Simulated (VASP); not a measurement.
# Mg2Si in VASP: relaxation of the atoms with PBE

Aim: the relaxation of the atoms of Mg2Si with PBE.

All numbers are computed with VASP 6.6.1; they aren't measurements. Logs are shortened: lines on timing, memory, paths and dates and some standing lists are left out, and cuts for length are marked.

## (1) The slab as given

The cell holds a slab with vacuum, 15 atoms: a = 4.497 Å, b = 4.497 Å, c = 30.522 Å, α = 90.00°, β = 90.00°, γ = 120.00°.

The cell was built by a generator and needn't be a form met in nature.

## (2) Relaxation of the atoms, PBE

INCAR

```
PREC = Accurate
ENCUT = 520
EDIFF = 1E-6
ISMEAR = 0
SIGMA = 0.03
LREAL = F
LASPH = T
NELM = 120
ALGO = Normal
ISIF = 2
LWAVE = F
LCHARG = F
LDIPOL = T
IDIPOL = 3
DIPOL = 0.5 0.5 0.500
GGA = PE
IBRION = 2
NSW = 90
EDIFFG = -0.01
KPAR = 8
```

KPOINTS

```
regular mesh
0
Gamma
  7 7 1
```

POSCAR

```
Mg2Si
1.0
    4.4967607000      0.0000000000      0.0000000000
   -2.2483804000      3.8943090000      0.0000000000
    0.0000000000      0.0000000000     30.5221313800
Mg Si
10 5
Direct
    0.0000000000      0.0000000000      0.2293417800
    0.3333330000      0.6666670000      0.2894876900
    0.6666670000      0.3333330000      0.3496335900
    0.0000000000      0.0000000000      0.4097795000
    0.3333330000      0.6666670000      0.4699254000
    0.6666670000      0.3333330000      0.5300713100
    0.0000000000      0.0000000000      0.5902205000
    0.3333330000      0.6666670000      0.6503664100
    0.6666670000      0.3333330000      0.7105123100
    1.0000000000      1.0000000000      0.7706582200
    0.6666670000      0.3333330000      0.2594130900
    0.3333330000      0.6666670000      0.3797081900
    0.0000000000      0.0000000000      0.5000000000
    0.6666670000      0.3333330000      0.6202918100
    0.3333330000      0.6666670000      0.7405836200
```

Potentials or basis: VASP PAW PBE potentials, release 64 (Mg, Si).

Started as:

```bash
$ cat potpaw_PBE.64/Mg/POTCAR potpaw_PBE.64/Si/POTCAR > POTCAR
$ mpirun -np 8 vasp_std > vasp.out
```

OUTCAR:

```text
PREC = Accurate
   ENCUT = 520
   EDIFF = 1E-6
   ISMEAR = 0
   LREAL = F
   LASPH = T
   NELM = 120
   ISIF = 2
   GGA = PE
   IBRION = 2
   NSW = 90
   EDIFFG = -0.01

 ion  position               nearest neighbor table
   1  0.000  0.000  0.229-  11 2.75  11 2.75  11 2.75   2 3.18   2 3.18   2 3.18
   2  0.333  0.667  0.289-  11 2.75  11 2.75  11 2.75  12 2.75   3 3.18   3 3.18   1 3.18   1 3.18
                             1 3.18   3 3.18
   3  0.667  0.333  0.350-  12 2.75  12 2.75  12 2.75  11 2.75   2 3.18   2 3.18   4 3.18   4 3.18
                             4 3.18   2 3.18
   4  0.000  0.000  0.410-  12 2.75  12 2.75  12 2.75  13 2.75   5 3.18   3 3.18   5 3.18   5 3.18
                             3 3.18   3 3.18
   5  0.333  0.667  0.470-  12 2.75  13 2.75  13 2.75  13 2.75   4 3.18   6 3.18   6 3.18   4 3.18
                             4 3.18   6 3.18
   6  0.667  0.333  0.530-  13 2.75  13 2.75  13 2.75  14 2.75   5 3.18   5 3.18   5 3.18   7 3.18
                             7 3.18   7 3.18
   7  0.000  0.000  0.590-  14 2.75  14 2.75  14 2.75  13 2.75   8 3.18   8 3.18   8 3.18   6 3.18
                             6 3.18   6 3.18
   8  0.333  0.667  0.650-  15 2.75  14 2.75  14 2.75  14 2.75   9 3.18   9 3.18   7 3.18   7 3.18
                             7 3.18   9 3.18
   9  0.667  0.333  0.711-  15 2.75  15 2.75  15 2.75  14 2.75   8 3.18   8 3.18  10 3.18  10 3.18
                            10 3.18   8 3.18
  10  0.000  0.000  0.771-  15 2.75  15 2.75  15 2.75   9 3.18   9 3.18   9 3.18
  11  0.667  0.333  0.259-   1 2.75   1 2.75   1 2.75   2 2.75   2 2.75   2 2.75   3 2.75
  12  0.333  0.667  0.380-   5 2.75   4 2.75   4 2.75   4 2.75   3 2.75   3 2.75   3 2.75   2 2.75

  13  0.000  0.000  0.500-   6 2.75   6 2.75   6 2.75   5 2.75   5 2.75   5 2.75   4 2.75   7 2.75

  14  0.667  0.333  0.620-   7 2.75   7 2.75   7 2.75   8 2.75   8 2.75   8 2.75   6 2.75   9 2.75

  15  0.333  0.667  0.741-   8 2.75   9 2.75   9 2.75   9 2.75  10 2.75  10 2.75  10 2.75

  LATTYP: Found a hexagonal cell.
 ALAT       =     4.4967607000
 C/A-ratio  =     6.7875818653

  Lattice vectors:

 A1 = (   4.4967607000,   0.0000000000,   0.0000000000)
 A2 = (  -2.2483804000,   3.8943090000,   0.0000000000)
 A3 = (   0.0000000000,   0.0000000000,  30.5221313800)

Analysis of symmetry for initial positions (statically):
=====================================================================
 Subroutine PRICEL returns:
 Original cell was already a primitive cell.

 Routine SETGRP: Setting up the symmetry group for a
 hexagonal supercell.

 Subroutine GETGRP returns: Found 12 space group operations
 (whereof 12 operations were pure point group operations)
 out of a pool of 24 trial point group operations.

The static configuration has the point symmetry D_3d.

Analysis of symmetry for dynamics (positions and initial velocities):
=====================================================================
 Subroutine PRICEL returns:
 Original cell was already a primitive cell.

 Routine SETGRP: Setting up the symmetry group for a
 hexagonal supercell.

 Subroutine GETGRP returns: Found 12 space group operations
 (whereof 12 operations were pure point group operations)
 out of a pool of 24 trial point group operations.

The dynamic configuration has the point symmetry D_3d.

 Subroutine INISYM returns: Found 12 space group operations
 (whereof 12 operations are pure point group operations),
 and found     1 'primitive' translations

----------------------------------------------------------------------------------------

                                     Primitive cell

  volume of cell :     534.4967

  direct lattice vectors                    reciprocal lattice vectors
     4.496760700  0.000000000  0.000000000     0.222382303  0.128392485  0.000000000
    -2.248380400  3.894309000  0.000000000     0.000000000  0.256784965  0.000000000
     0.000000000  0.000000000 30.522131380     0.000000000  0.000000000  0.032763112

  length of vectors
     4.496760700  4.496760724 30.522131380     0.256784966  0.256784965  0.032763112

  position of ions in fractional coordinates (direct lattice)
     0.000000000  0.000000000  0.229341780
[... 62 lines left out ...]
  0.142857 -0.000000  0.000000      6.000000
  0.285714  0.000000  0.000000      6.000000
  0.428571  0.000000  0.000000      6.000000
  0.142857  0.142857  0.000000      6.000000
  0.285714  0.142857  0.000000     12.000000
  0.428571  0.142857  0.000000      6.000000
  0.285714  0.285714  0.000000      6.000000
   k-points           NKPTS =      8   k-points in BZ     NKDIM =      8   number of bands    NBANDS=     28
   number of dos      NEDOS =    301   number of ions     NIONS =     15
   total plane-waves  NPLWV = 311040
   dimension x,y,z NGX =    36 NGY =   36 NGZ =  240
   dimension x,y,z NGXF=    72 NGYF=   72 NGZF=  480
   ions per type =              10   5
   NGX,Y,Z   is equivalent  to a cutoff of  13.31, 13.31, 13.07 a.u.
   NGXF,Y,Z  is equivalent  to a cutoff of  26.62, 26.62, 26.14 a.u.
 SYSTEM =  unknown system
   PREC   = accura    normal or accurate (medium, high low for compatibility)
   ISTART =      0    job   : 0-new  1-cont  2-samecut
   ICHARG =      2    charge: 1-file 2-atom 10-const
   ISPIN  =      1    spin polarized calculation?
   LNONCOLLINEAR =      F non collinear calculations
   LSORBIT =      F    spin-orbit coupling
   LASPH  =      T    aspherical Exc in radial PAW
   ENCUT  =  520.0 eV  38.22 Ry    6.18 a.u.   8.36  8.36 56.75*2*pi/ulx,y,z
   NELM   =    120;   NELMIN=  2; NELMDL= -5     # of ELM steps
   EDIFF  = 0.1E-05   stopping-criterion for ELM
   LREAL  =      F    real-space projection
   EDIFFG = -.1E-01   stopping-criterion for IOM
   NSW    =     90    number of steps for IOM
   IBRION =      2    ionic relax: 0-MD 1-quasi-New 2-CG
   NFREE  =      1    steps in history (QN), initial steepest desc. (CG)
   ISIF   =      2    stress and relaxation
   ISYM   =      2    0-nonsym 1-usesym 2-fastsym
   POTIM  = 0.5000    time-step for ionic-motion
   TEBEG  =    0.0;   TEEND  =   0.0 temperature during run
   PSTRESS=    0.0 pullay stress
   NELECT =      40.0000    total number of electrons
   NUPDOWN=      -1.0000    fix difference up-down
   EMIN   =  10.00;   EMAX   =-10.00  energy-range for DOS
   EFERMI =   0.00;   METHOD = LEGACY
   ISMEAR =     0;   SIGMA  =   0.03  broadening in eV -4-tet -1-fermi 0-gaus
   EFERMI_NEDOS =   21; number of points for ismear=-14 and -15
   IALGO  =     38    algorithm
   IMIX   =      4    mixing-type and parameters
     AMIX     =   0.40;   BMIX     =  1.00
     AMIX_MAG =   1.60;   BMIX_MAG =  1.00
  volume/ion in A,a.u.               =      35.63       240.46
  Fermi-wavevector in a.u.,A,eV,Ry     =   0.689890  1.303703  6.475667  0.475948
  Thomas-Fermi vector in A             =   1.771103
   LORBIT       =      0    0 simple, 1 ext, 2 COOP (PROOUT), +10 PAW based schemes
   GGA     = PE    functional components
   LHFCALC =     F    Hartree Fock is set to
   AEXX    =    0.0000 exact exchange contribution
   IVDW    =     0    specifies the selected vdW correction
   LEPSILON=     F    determine dielectric tensor
   LRPA    =     F    only Hartree local field effects (RPA)
 conjugate gradient relaxation of ions
 non-spin polarized calculation
 Gauss-broadening in eV      SIGMA  =   0.03
  energy-cutoff  :      520.00
  volume of cell :      534.50
 maximum number of plane-waves:     14483
 NGX is ok and might be reduce to    36
   NGX = 17   NGY = 17   NGZ =113

--------------------------------------- Ionic step        1  -------------------------------------------

 number of electron      39.9999999 magnetization

 Free energy of the ion-electron system (eV)
  ---------------------------------------------------
  ext. energy  EPLUGINS =         0.00000000
  ---------------------------------------------------
  free energy    TOTEN  =       -43.12987258 eV

  energy without entropy =      -43.12987258  energy(sigma->0) =      -43.12987258

------------------------ aborting loop because EDIFF is reached ----------------------------------------

  FORCE on cell =-STRESS in cart. coord.  units (eV):
  Direction    XX          YY          ZZ          XY          YZ          ZX
  --------------------------------------------------------------------------------------
  -------------------------------------------------------------------------------------
  Total       -2.0947361     -2.0947361     -1.0061824      0.0000000     -0.0000000      0.0000000
  in kB       -6.2790632     -6.2790632     -3.0160759      0.0000001     -0.0000000      0.0000000
  external PRESSURE =      -5.1914008 kB  Pullay stress =       0.0000000 kB
[... 128 lines left out ...]
  FREE ENERGIE OF THE ION-ELECTRON SYSTEM (eV)
  ---------------------------------------------------
  free  energy   TOTEN  =       -43.2459160025 eV

  energy  without entropy=      -43.2459160025  energy(sigma->0) =      -43.24591600

[... ionic steps 4 to 14 ...]

--------------------------------------- Ionic step       15  -------------------------------------------

 number of electron      39.9999999 magnetization

------------------------ aborting loop because EDIFF is reached ----------------------------------------
[... 93 lines left out ...]
--------------------------------------- Ionic step       17  -------------------------------------------

 number of electron      39.9999999 magnetization

 dipolmoment           0.000000      0.000000      0.000625 electrons x Angstroem

 Free energy of the ion-electron system (eV)
  ---------------------------------------------------
  ext. energy  EPLUGINS =         0.00000000
  ---------------------------------------------------
  free energy    TOTEN  =       -43.26277526 eV

  energy without entropy =      -43.26277526  energy(sigma->0) =      -43.26277526

 E-fermi :   0.9803     XC(G=0):  -5.7722

 val. band max:        0.8394573562   @ k =   0.0000   0.0000   0.0000
 cond. band min:       1.3125461193   @ k =   0.4286   0.0000   0.0000
 fundamental gap:      0.4730887631
 Fermi energy:         0.9802901540

 k-point     1 :       0.0000    0.0000    0.0000
  band No.  band energies     occupation
      1      -8.1128      2.00000
      2      -7.9084      2.00000
      3      -7.5890      2.00000
      4      -7.2084      2.00000
      5      -6.8899      2.00000
      6      -3.5367      2.00000
[... 237 lines left out ...]
     27       3.8017      0.00000
     28       3.8430      0.00000

------------------------ aborting loop because EDIFF is reached ----------------------------------------

 vacuum level on the upper side and lower side of the slab       (xc-potential included)        -0.074        -0.080

  FORCE on cell =-STRESS in cart. coord.  units (eV):
  Direction    XX          YY          ZZ          XY          YZ          ZX
  --------------------------------------------------------------------------------------
  -------------------------------------------------------------------------------------
  Total       -1.0766982     -1.0766981     -0.0890838      0.0000000     -0.0000000     -0.0000000
  in kB       -3.2274499     -3.2274499     -0.2670325      0.0000000     -0.0000000     -0.0000000
  external PRESSURE =      -2.2406441 kB  Pullay stress =       0.0000000 kB
[... 30 lines left out ...]
  FREE ENERGIE OF THE ION-ELECTRON SYSTEM (eV)
  ---------------------------------------------------
  free  energy   TOTEN  =       -43.2627752591 eV

  energy  without entropy=      -43.2627752591  energy(sigma->0) =      -43.26277526

 reached required accuracy - stopping structural energy minimisation

 vacuum level on the upper side and lower side of the slab         4.013         4.007
```

It took 11 min on 8 MPI ranks of AMD EPYC 7R13 (Zen 3), shared host; peak memory 0.75 GiB.

What came out:

| Item | Value |
| --- | --- |
| Free energy | -43.2628 eV |
| Energy gained by relaxing | 8.9 meV/atom |
| Ionic steps | 17 |
| Largest force after relaxing | 0.006 eV/Å |
| Band gap on the k mesh | 0.47 eV, indirect (least direct gap 1.19 eV) |

Forces on the atoms (eV/Å):
```
Mg   0.000  0.000  0.006
Mg   0.000  0.000  0.002
Mg   0.000  0.000  0.002
Mg   0.000  0.000 -0.006
Mg   0.000  0.000  0.002
Mg   0.000  0.000 -0.002
Mg   0.000  0.000  0.006
Mg   0.000  0.000 -0.002
Mg   0.000  0.000 -0.002
Mg   0.000  0.000 -0.006
Si   0.000  0.000 -0.002
Si   0.000  0.000  0.001
Si   0.000  0.000  0.000
Si   0.000  0.000 -0.001
Si   0.000  0.000  0.002
```

Step by step:
```
step  energy change (eV)  largest force (eV/Å)  pressure (GPa)
   1              0.0000                0.5606           -0.52
   2             -0.0485                0.4484           -0.50
   3             -0.1160                0.1584           -0.43
   4             -0.1168                0.1698           -0.42
   5             -0.1236                0.1096           -0.40
   6             -0.1292                0.0782           -0.34
   7             -0.1309                0.0318           -0.33
   8             -0.1313                0.0326           -0.32
   9             -0.1316                0.0148           -0.31
  10             -0.1316                0.0229           -0.31
  11             -0.1319                0.0164           -0.30
  12             -0.1323                0.0263           -0.27
  13             -0.1325                0.0203           -0.26
  14             -0.1328                0.0123           -0.24
  15             -0.1327                0.0276           -0.21
  16             -0.1328                0.0106           -0.23
  17             -0.1329                0.0065           -0.22
```

Final structure:
```yaml
crystal:
  lattice:
    - [4.49676, 0.00000, 0.00000]
    - [-2.24838, 3.89431, 0.00000]
    - [0.00000, 0.00000, 30.52213]
  atoms:
    - { symbol: Mg, position: [0.00000, 0.00000, 0.23549] }
    - { symbol: Mg, position: [0.33333, 0.66667, 0.29015] }
    - { symbol: Mg, position: [0.66667, 0.33333, 0.34903] }
    - { symbol: Mg, position: [0.00000, 0.00000, 0.40977] }
    - { symbol: Mg, position: [0.33333, 0.66667, 0.46994] }
    - { symbol: Mg, position: [0.66667, 0.33333, 0.53006] }
    - { symbol: Mg, position: [0.00000, 0.00000, 0.59023] }
    - { symbol: Mg, position: [0.33333, 0.66667, 0.65097] }
    - { symbol: Mg, position: [0.66667, 0.33333, 0.70985] }
    - { symbol: Mg, position: [0.00000, 0.00000, 0.76451] }
    - { symbol: Si, position: [0.66667, 0.33333, 0.25734] }
    - { symbol: Si, position: [0.33333, 0.66667, 0.37979] }
    - { symbol: Si, position: [0.00000, 0.00000, 0.50000] }
    - { symbol: Si, position: [0.66667, 0.33333, 0.62021] }
    - { symbol: Si, position: [0.33333, 0.66667, 0.74265] }
```

Levels at points of the mesh, in eV from the valence-band top:
```
           k point  band 17  band 18  band 19  band 20  band 21  band 22  band 23  band 24
(0.00, 0.00, 0.00)    -0.17    -0.17     0.00     0.00     1.36     1.42     1.58     1.75
```
